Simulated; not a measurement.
**ScC (rocksalt structure)**

Computed with an electronic-structure code (plane waves, PAW, 420 eV cutoff): PBE, scalar-relativistic, no spin polarisation, 12×12×12 k-mesh, Gaussian smearing of 0.05 eV. The datasets are the program's generated set soft_2.

```xyz
2
Lattice="0.0000 2.3404 2.3404 2.3404 0.0000 2.3404 2.3404 2.3404 0.0000" Properties=species:S:1:pos:R:3 pbc="T T T"
Sc    2.3404    2.3404    2.3404
C     0.0000    0.0000    0.0000
```

This is a trial structure made by placing the elements on a prototype's sites, so it needn't be the stable form.

The run above is the reference. The same cell was run again with other input settings; several of them aren't fit for production, so the rows show the settings' effect and aren't properties of the material.

| keys changed | outcome | ΔE (meV/atom) | P (GPa) | gap on the mesh (eV) | cell moment (μB) | largest force component (eV/Å) | SCF iterations | rough core-seconds | new warnings |
| --- | --- | --- | --- | --- | --- | --- | --- | --- | --- |
| none (reference) | converged | 0.0 | 0.0 | metal | – | 0.000 | – | – | – |
| hamiltonian.xc: "pbe" → "pbesol" | converged | – | -4.7 | metal | – | 0.000 | 6 | 1.3 | – |
| hamiltonian.pseudopotentials: {"kind": "nc", "accuracy": "standard"}; hamiltonian.hubbard: {"sites": [{"species": "Sc", "l": "d", "u_eff": 4.0}], "double_counting": "amf"} | converged | – | 6.6 | metal | – | 0.000 | 7 | 1.2 | cutoff below recommended; filled band counts differ across k points |
| scf.convergence.dr2_threshold: 1e-05; scf.mixing.preconditioner: "ldos" | converged | 0.0 | 0.0 | metal | – | 0.000 | 6 | 1.3 | force scf threshold loose; stress scf threshold loose |
| basis.xc_grid: 4 | converged | 0.0 | 0.0 | metal | – | 0.000 | 6 | 1.4 | – |

These changes also left energy (to 0.1 meV/atom), pressure, gap, moment and forces as in the reference: scf.eigensolver.kind: "davidson"; scf.mixing.preconditioner: "local_kerker" | scf.initial_density.chi_scale: 0.0.

ΔE is the energy with the smearing extrapolated to zero. It is left out where the change alters the Hamiltonian or the spin treatment. The varied runs start from atomic densities (corrected by the program's trained start where that serves), with the default search for lower states unless a row changes it.

Task: What happens with these changes: hamiltonian.xc: "pbe" → "pbesol"; scf.occupations.method: "gaussian" → "methfessel_paxton"; scf.occupations.width: 0.05 → 0.3; basis.ecutwfc: 420 → "600 eV"?

Result: outcome converged, P (GPa) -4.8, gap on the mesh (eV) metal, largest force component (eV/Å) 0.000, SCF iterations 5, rough core-seconds 2.

Changing scf.initial_density.chi_scale only steers the path to self-consistency, so the energy stays within 0.5 meV/atom.

Other pseudopotential files need their own cutoff; where it is too low, pressure and moments show the cutoff and not the files.

2 further runs (cut off, refused for memory, with changed atoms or starts, or in doubt) are left out.

Of the reference: The cell is a metal with an odd number of electrons, and spin polarisation wasn't tried.

Hardware used for the timed runs behind this: 2 threads of Intel Xeon Platinum 8488C (Sapphire Rapids). The hosts were shared with other jobs. The program was a development build.
